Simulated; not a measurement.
All numbers below come from DFT PBE, scalar-relativistic, plane waves, PAW. All cells share a 420 eV cutoff and Γ-centred k meshes spaced about 0.3 Å⁻¹ or finer (0.25 for metals, 2π included). No spin polarisation.

A search over trial structures of Al5Ga gave this relaxed cell.

Space group P-3m1 (No. 164). a = 2.881 Å, b = 2.881 Å, c = 14.008 Å, α = 90.00°, β = 90.00°, γ = 120.00°
| atom | site | symmetry | x | y | z |
| --- | --- | --- | --- | --- | --- |
| Al | 2d | 3m. | 0.6667 | 0.3333 | 0.8310 |
| Al | 2d | 3m. | 0.3333 | 0.6667 | 0.6660 |
| Al | 1b | -3m. | 0.0000 | 0.0000 | 0.5000 |
| Ga | 1a | -3m. | 0.0000 | 0.0000 | 0.0000 |

Task: Does it survive phonon and random-displacement tests?

Result: As far as tested, yes. The phonons on a 3×3×1 q mesh of the computed 6-atom cell show no imaginary mode. (Phonon run: 12×12×4 k mesh, Gaussian smearing of 0.10 eV.) After random moves of the atoms it relaxes back. The optical modes at Γ run from 44 to 303 cm⁻¹. Al on a site of symmetry 3m has 9 Al at 2.85–2.88 Å and 3 Ga at 2.89 Å; Al on a second site of symmetry 3m has 12 Al at 2.85–2.88 Å; around Al on a site of symmetry -3m lie 12 Al at 2.86–2.88 Å; around Ga lie 6 Ga at 2.88 Å and 6 Al at 2.89 Å.

Phonons of metals hang on the k mesh and the smearing.

Wall time of the runs, where recorded: PBE cell relaxation (6 atoms), 34 s on one thread; PBE phonon run, 6.2 min on 3 threads. They ran on Arm Neoverse V2. This isn't a like-for-like benchmark. The hosts were shared, so the times are rough. The program was a development build.
